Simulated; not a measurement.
Calculated ¹⁷O NMR of the central transition for Mg₂BO₃F

Cell: an entry of the Crystallography Open Database (COD), its atoms then relaxed with PBE in this cell.

```cif
data_Mg2BO3F
_symmetry_space_group_name_H-M 'Pnma'
_symmetry_Int_Tables_number 62
_cell_length_a 9.3300
_cell_length_b 3.0980
_cell_length_c 9.3900
_cell_angle_alpha 90.000
_cell_angle_beta 90.000
_cell_angle_gamma 90.000
loop_
_atom_site_label
_atom_site_type_symbol
_atom_site_symmetry_multiplicity
_atom_site_Wyckoff_symbol
_atom_site_fract_x
_atom_site_fract_y
_atom_site_fract_z
Mg1 Mg 4 c 0.1341 0.7500 0.9286
Mg5 Mg 4 c 0.3988 0.2500 0.8192
B B 4 c 0.1737 0.7500 0.6292
O13 O 4 c 0.2579 0.7500 0.7513
O17 O 4 c 0.0287 0.7500 0.6420
O21 O 4 c 0.2393 0.7500 0.4960
F F 4 c 0.9911 0.2500 0.8894
```

One atom of each set is listed.

Level of theory: DFT, r2SCAN, plane waves and PAW, scalar-relativistic, 500 eV cutoff, Γ-centred 3×7×3 k-points, Fermi–Dirac smearing 0.02 eV.

¹⁷O has I = 5/2 and Q = -25.58 mb (Pyykkö 2018); at 21.1 T its Larmor frequency is ν₀ = 121.8 MHz. Only the quadrupole interaction is simulated: positions count from each site's isotropic chemical shift, and J coupling is left out, as are shift anisotropy and dipolar coupling, which fast spinning averages.

Simulated pattern of one O site (fast magic-angle spinning, Gaussian broadening 0.1 kHz):

(offset (kHz), height): (-3.019, 0), (-2.939, 0), (-2.859, 5), (-2.779, 8), (-2.699, 9), (-2.619, 9), (-2.539, 9), (-2.459, 9), (-2.379, 11), (-2.299, 21), (-2.219, 27), (-2.139, 29), (-2.059, 31), (-1.979, 33), (-1.899, 35), (-1.819, 38), (-1.739, 42), (-1.659, 53), (-1.579, 93), (-1.499, 100), (-1.419, 80), (-1.339, 73), (-1.259, 70), (-1.179, 71), (-1.099, 74), (-1.019, 84), (-0.939, 97), (-0.859, 83), (-0.779, 68), (-0.699, 60), (-0.619, 55), (-0.539, 51), (-0.459, 48), (-0.379, 45), (-0.299, 43), (-0.219, 41), (-0.139, 35), (-0.059, 13), (0.021, 1), (0.101, 0)

(1) Which |C_Q| and η does the pattern imply?

Results:

(1) The pattern spans 2.78 kHz before broadening and its centre of gravity is at -1.20 kHz, which fixes P_Q; the places of the horns and steps fix η. That gives P_Q = 4.94 MHz, |C_Q| = 4.71 MHz and η = 0.55, the values that the calculation gives site O17 (1 B at 1.36 Å, 2 Mg at 2.00 Å; also 2 Mg at 2.87–3.11 Å). The other sites have |C_Q| = 3.66, 3.65 MHz. The sign of C_Q can't be read from the pattern.

At O17 V_zz stands upright on the plane through its three neighbours (within 4°).

The run behind this (28 atoms in its input) took 77 s (wall time) on one thread of Intel Xeon Platinum 8259CL (Skylake/Cascade Lake), with a peak memory of 1.3 GiB. The command was `dft run input.yaml --threads 1 --pin off --max-ram 3072MiB --backend cpu --events-out ev --progress --plain --runs-dir out`. The host was shared, so the time is rough. The program was a development build.
